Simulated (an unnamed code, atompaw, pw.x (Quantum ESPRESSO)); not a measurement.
From atom to crystal: PAW (atompaw) potential for Mo

Mo, PAW, made with atompaw 4.2.0.5 (PBE, scalar-relativistic). Core [Ar] 3d10, reference 4s2 4p6 4d5 5s0.5 5p0.5. Waves: 4s (bound): rc 1.95 bohr; 5s (bound): rc 2.70 bohr; 4p (bound): rc 2.10 bohr; 5p (bound): rc 2.70 bohr; 4d (bound): rc 2.70 bohr; 4d channel at 3.85 Ry: rc 2.70 bohr. Local part: troulliermartins scheme with l = 3 at 0 Ry, radius 2.45 bohr. Core correction: smooth core density matched at 1.50 bohr. Augmentation charge: sinc compensation charge, radius 2.45 bohr; PAW radius 2.70 bohr; waves and projectors: custom rrkj gramschmidtortho.

Crystal test: fcc Mo in pw.x 7.5, no spin, 14³ k-points, Fermi–Dirac smearing 0.01 Ry, cutoffs 45/450 Ry. The reference is all-electron LAPW (unnamed code) with the same functional, mesh and smearing; V0 and B0 come from Birch–Murnaghan fits to the pressures at five volumes. Errors are pseudo minus all-electron; Δ is the rms difference of the E(V) curves that follow from these fits, minima aligned, over ±6 % about the mean V0. Mesh and smearing are coarse, so the numbers serve the comparison and aren't converged zero-temperature values; the lattice is a test structure that the element need not adopt.

All-electron: a0 = 4.005 Å (V0 = 16.06 Å³/atom), B0 = 235.3 GPa.

Task: How far does the potential miss the all-electron equation of state?

Result: mean pressure error (GPa): -1.65; a0 (Å): 3.996; a0 error (%): -0.23; B0 error (%): -1.2; Δ (meV/atom): 5.8.

```
V (Å³/atom)  P all-electron (GPa)  P pseudo (GPa)
     15.226                 13.93           11.77
     15.626                  6.76            4.89
     16.027                  0.44           -1.18
     16.428                 -5.13           -6.49
     16.828                -10.04          -11.29
```

Task: At the middle volume, how do free energy and pressure move when the wave cutoff is lowered (ecutrho held at 450 Ry)?

Result:

```tsv
cutoff (Ry)	shift of F (meV/atom)	shift of P (GPa)
20	+71.5	-0.40
27	+28.2	-1.13
36	+3.4	+0.14
```

The run at the middle volume (104 k-points, 9 iterations) took about 20 s on one core of a shared host (Intel(R) Xeon(R) Platinum 8259CL CPU @ 2.50GHz, 96 threads, 755 GiB, load 24).
